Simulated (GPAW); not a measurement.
## A script for Ga₄AsP₃ (GLLB-SC)

These are simulated results from GPAW 26.7.0, not measurements. The cell was built from a prototype and was relaxed with r2SCAN in plane waves (unnamed code). It may be hypothetical. All runs are without spin polarisation.

The symmetry is P-4m2 (No. 115, tetragonal); conventional cell a = 3.894 Å, c = 10.999 Å, 20.85 Å³ an atom. Around P lie 4 Ga at 2.37 Å; around Ga lie 4 P at 2.37 Å; around Ga lie 2 P at 2.37 Å and 2 As at 2.43 Å; around As lie 4 Ga at 2.43 Å.

GLLB-SC is a model potential. Its fundamental gap is the Kohn-Sham gap plus a derivative discontinuity, which the script evaluates at the band edges among the listed k points. Its total energy isn't variational and serves nothing here.

The script, run.py:

```python
import json
from ase import Atoms
from gpaw import GPAW, PW, FermiDirac

atoms = Atoms(['P', 'Ga', 'P', 'Ga', 'P', 'Ga', 'As', 'Ga'],
              cell=[[3.89390284, 0.0, 0.0], [0.0, 3.89390284, 0.0], [0.0, 0.0, 10.99866813]],
              scaled_positions=[[0.0, 0.0, 0.245707564], [0.0, 0.5, 0.122766978], [0.5, 0.5, 0.0], [0.5, 0.0, 0.877233022], [0.0, 0.0, 0.754292436], [0.0, 0.5, 0.631573044], [0.5, 0.5, 0.5], [0.5, 0.0, 0.368426956]],
              pbc=True)
calc = GPAW(mode=PW(400), xc='GLLBSC', kpts={'size': (4, 4, 2), 'gamma': True},
            occupations=FermiDirac(0.02), maxiter=100, legacy_gpaw=True, txt='gpaw.txt')
atoms.calc = calc
res = {'energy': atoms.get_potential_energy(force_consistent=True)}
res['electrons'] = calc.get_number_of_electrons()
res['k'] = calc.get_ibz_k_points().tolist()
res['levels'] = [calc.get_eigenvalues(kpt=i).tolist() for i in range(len(res['k']))]
points = [[0.0, 0.0, 0.0], [0.0, 0.5, 0.0], [0.5, 0.5, 0.0], [0.0, 0.0, 0.5], [0.0, 0.5, 0.5], [0.5, 0.5, 0.5]]
bands = calc.fixed_density(kpts=points, symmetry='off', nbands=round(res['electrons']) // 2 + 6, convergence={'bands': -2}, txt='bands.txt')
res['points'] = [bands.get_eigenvalues(kpt=i).tolist() for i in range(len(points))]
homo, lumo = bands.get_homo_lumo()
potential = calc.hamiltonian.xc.response.calculate_discontinuity_potential(homo, lumo)
res['discontinuity'] = bands.hamiltonian.xc.response.calculate_discontinuity(potential)
json.dump(res, open('results.json', 'w'))
print('free energy (eV):', round(res['energy'], 5))
```

Command: `python run.py`. It took 59 s on 1 thread of Arm Neoverse V2, on a shared host, peak memory 0.23 GiB.

The log gpaw.txt, trimmed of paths, versions and times, then the last line on the terminal. An iter line gives the energy in eV and the logarithms of the changes of orbitals (plane waves alone) and density (c: converged):

```
___ ___ ___ _ _ _
 |   |   |_  | | | |

 | | | | | . | | | |

 |__ |  _|___|_____|  26.7.0
 |___|_|

Input parameters:
  kpts: {gamma: True,
         size: (4, 4, 2)}
  maxiter: 100
  mode: {ecut: 400.0,
         name: pw}
  occupations: {fixmagmom: False,
                name: fermi-dirac,
                width: 0.02}
  xc: GLLBSC

System changes: positions, numbers, cell, pbc, initial_charges, initial_magmoms

Initialize ...

species:
  P:
    name:    Phosphorus
    Z:       15.0
    valence: 5
    core:    10
    charge:  0.0  # [|e|]
    compensation charges:
      type: gauss
      rc: 0.30  # [Å]
      lmax: 2
    cutoffs:
      filter: 1.69  # [Å]
      core: 1.81  # [Å]
    projectors
    | kind |    occ | energy [eV] | rcut [Å] |

    |------|--------|-------------|----------|

    |   3s |  2.000 |     -16.108 |    0.953 |

    |   3p |  3.000 |      -7.835 |    0.953 |

    |    s |        |      11.103 |    0.953 |

    |    p |        |      19.376 |    0.953 |

    |    d |        |       0.000 |    0.953 |

    Using partial waves for P as LCAO basis

  Ga:
    name:    Gallium
    Z:       31.0
    valence: 3
    core:    28
    charge:  0.0  # [|e|]
    compensation charges:
      type: gauss
      rc: 0.37  # [Å]
      lmax: 2
    cutoffs:
      filter: 2.06  # [Å]
      core: 4.02  # [Å]
    projectors
    | kind |    occ | energy [eV] | rcut [Å] |

    |------|--------|-------------|----------|

    |   4s |  2.000 |      -9.380 |    1.164 |

    |   4p |  1.000 |      -3.146 |    1.164 |

    |    s |        |      17.831 |    1.164 |

    |    p |        |      24.065 |    1.164 |

    |    d |        |       0.000 |    1.164 |

    Using partial waves for Ga as LCAO basis

  As:
    name:    Arsenic
    Z:       33.0
    valence: 5
    core:    28
    charge:  0.0  # [|e|]
    compensation charges:
      type: gauss
      rc: 0.33  # [Å]
      lmax: 2
    cutoffs:
      filter: 1.87  # [Å]
      core: 2.96  # [Å]
    projectors
    | kind |    occ | energy [eV] | rcut [Å] |

    |------|--------|-------------|----------|

    |   4s |  2.000 |     -16.478 |    1.058 |

    |   4p |  3.000 |      -7.456 |    1.058 |

    |    s |        |      10.734 |    1.058 |

    |    p |        |      19.755 |    1.058 |

    |    d |        |       0.000 |    1.058 |

    Using partial waves for As as LCAO basis

Reference energy: -300693.009171  # eV

Spin-paired calculation

Convergence criteria:
 Maximum [total energy] change in last 3 cyles: 0.0005 eV / valence electron
 Maximum integral of absolute [dens]ity change: 0.0001 electrons / valence electron
 Maximum integral of absolute [eigenst]ate change: 4e-08 eV^2 / valence electron
 Maximum number of scf [iter]ations: 100
 (Square brackets indicate name in SCF output, whereas a 'c' in
 the SCF output indicates the quantity has converged.)

Symmetries present (total): 8

  ( 1  0  0)  ( 1  0  0)  ( 0  1  0)  ( 0  1  0)  ( 0 -1  0)  ( 0 -1  0)
  ( 0  1  0)  ( 0 -1  0)  ( 1  0  0)  (-1  0  0)  ( 1  0  0)  (-1  0  0)
  ( 0  0  1)  ( 0  0  1)  ( 0  0 -1)  ( 0  0 -1)  ( 0  0 -1)  ( 0  0 -1)

  (-1  0  0)  (-1  0  0)
  ( 0  1  0)  ( 0 -1  0)
  ( 0  0  1)  ( 0  0  1)
[... 5 lines left out ...]
   1:     0.00000000    0.00000000    0.50000000          1/32
   2:     0.25000000    0.00000000    0.00000000          4/32
   3:     0.25000000    0.00000000    0.50000000          4/32
   4:     0.25000000    0.25000000    0.00000000          4/32
   5:     0.25000000    0.25000000    0.50000000          4/32
   6:     0.50000000    0.00000000    0.00000000          2/32
   7:     0.50000000    0.00000000    0.50000000          2/32
   8:     0.50000000    0.25000000    0.00000000          4/32
   9:     0.50000000    0.25000000    0.50000000          4/32
          ...
  11:     0.50000000    0.50000000    0.50000000          1/32

Wave functions: Plane wave expansion
  Cutoff energy: 400.000 eV
  Number of coefficients (min, max): 2968, 3060
  Pulay-stress correction: 0.000000 eV/Ang^3 (de/decut=0.000000)
  Using FFTW library
  ScaLapack parameters: grid=1x1, blocksize=None
  Wavefunction extrapolation:
    Improved wavefunction reuse through dual PAW basis

Occupation numbers: Fermi-Dirac:
  width: 0.0200  # eV

Eigensolver
   Davidson(niter=2)

Densities:
  Coarse grid: 18*18*54 grid
  Fine grid: 36*36*108 grid
  Total Charge: 0.000000

Density mixing:
  Method: separate
  Backend: msr1
  Linear mixing parameter: 0.05
  old densities: 10
  Width of damping distribution: 1.1
  Damping of long wavelength oscillations: 20

Hamiltonian:
  XC and Coulomb potentials evaluated on a 36*36*108 grid
  Using the GLLBSC Exchange-Correlation functional
  External potential:
    NoExternalPotential

XC parameters: GLLBSC functional being used consists of
  -----------------------------------------------------------------------
  | Weight | Module     | Description                                   |

  -----------------------------------------------------------------------
  |  1.000 | SCREENING  | GGA_X_PBE_SOL with 2 nearest neighbor stencil |

  |  1.000 | RESPONSE   | eps=0.0500 eV                                 |

  |  1.000 | XC         | GGA_C_PBE_SOL with 2 nearest neighbor stencil |

  -----------------------------------------------------------------------

Memory estimate:
  Process memory now: 115.40 MiB
  Calculator: 36.60 MiB
    Density: 10.98 MiB
      Arrays: 3.47 MiB
      Localized functions: 4.84 MiB
      Mixer: 2.67 MiB
    Hamiltonian: 2.40 MiB
      Arrays: 2.27 MiB
      XC: 0.00 MiB
      Poisson: 0.00 MiB
      vbar: 0.13 MiB
    Wavefunctions: 23.23 MiB
      Arrays psit_nG: 13.45 MiB
      Eigensolver: 1.44 MiB
      Projections: 0.46 MiB
      Projectors: 6.65 MiB
      PW-descriptor: 1.23 MiB

Total number of cores used: 1

Number of atoms: 8
Number of atomic orbitals: 32
Number of bands in calculation: 24
Number of valence electrons: 32
Bands to converge: occupied

... initialized

Initializing position-dependent things.

Density initialized from atomic densities
Creating initial wave functions:
  24 bands from LCAO basis set

   .---------.
  /|         |

 * |         |

 | |         |

 | |  Ga     |

 P |         |

 |Ga         |

 | |         |

 | |   As    |

 | |         |

 | |         |

 | |  Ga     |

 | |         |

 PGa         |

 | .---------.
 |/    P    /
 *---------*
Positions:
   0 P      0.000000    0.000000    2.702456    ( 0.0000,  0.0000,  0.0000)
   1 Ga     0.000000    1.946951    1.350273    ( 0.0000,  0.0000,  0.0000)
   2 P      1.946951    1.946951    0.000000    ( 0.0000,  0.0000,  0.0000)
   3 Ga     1.946951    0.000000    9.648395    ( 0.0000,  0.0000,  0.0000)
   4 P      0.000000    0.000000    8.296212    ( 0.0000,  0.0000,  0.0000)
   5 Ga     0.000000    1.946951    6.946462    ( 0.0000,  0.0000,  0.0000)
   6 As     1.946951    1.946951    5.499334    ( 0.0000,  0.0000,  0.0000)
   7 Ga     1.946951    0.000000    4.052206    ( 0.0000,  0.0000,  0.0000)

Unit cell:
           periodic     x           y           z      points  spacing
  1. axis:    yes    3.893903    0.000000    0.000000    18     0.2163
  2. axis:    yes    0.000000    3.893903    0.000000    18     0.2163
  3. axis:    yes    0.000000    0.000000   10.998668    54     0.2037

  Lengths:   3.893903   3.893903  10.998668
  Angles:   90.000000  90.000000  90.000000

Effective grid spacing dv^(1/3) = 0.2120

iter:   1   -36.803351
iter:   2   -38.321874   -1.13  -0.73
iter:   3   -37.108897   -1.25  -0.74
iter:   4   -37.457224   -1.63  -1.13
iter:   5   -37.563367   -2.10  -1.23
iter:   6   -37.734206   -2.06  -1.31
iter:   7   -37.697078   -2.61  -1.62
iter:   8   -37.668622   -3.17  -1.59
iter:   9   -37.646874   -3.20  -1.66
iter:  10   -37.639461   -3.89  -2.36
iter:  11   -37.616942   -4.79  -2.49
iter:  12   -37.608361   -5.27  -3.00
iter:  13   -37.608655c  -6.17  -3.38
iter:  14   -37.607730c  -6.75  -3.83
iter:  15   -37.607918c  -7.02  -3.88
iter:  16   -37.607638c  -7.76c -4.24c

Converged after 16 iterations.

Energy contributions relative to reference atoms: (reference = -300693.009171)

Kinetic:       +145.665280
Potential:     -128.840291
External:        +0.000000
XC:             -55.051147
Entropy (-ST):   -0.000000
Local:           +0.618520
SIC:             +0.000000
--------------------------
Free energy:    -37.607638
Extrapolated:   -37.607638

GLLBSC response reference energy: 4.23271 eV (from HOMO)

Showing only first 2 kpts
 Kpt  Band  Eigenvalues  Occupancy
  0    14      4.23267    2.00000
  0    15      4.23267    2.00000
  0    16      5.98664    0.00000
  0    17      6.04489    0.00000

  1    14      3.74621    2.00000
  1    15      3.74621    2.00000
  1    16      5.90919    0.00000
  1    17      5.99972    0.00000

Fermi level: 4.96931

Gap: 1.668 eV
Transition (v -> c):
  (s=0, k=0, n=15, [0.00, 0.00, 0.00]) -> (s=0, k=10, n=16, [0.50, 0.50, 0.00])
Direct/indirect transitions are different
Direct gap: 1.754 eV
Transition at: (s=0, k=0, n=15, [0.00, 0.00, 0.00])

gpaw.KohnShamConvergenceError: Did not converge!  See text output for help.
```

The ground state converged, but the later step at fixed density (its log isn't shown) didn't, so the script gives no gap.

Spin-orbit coupling is left out.
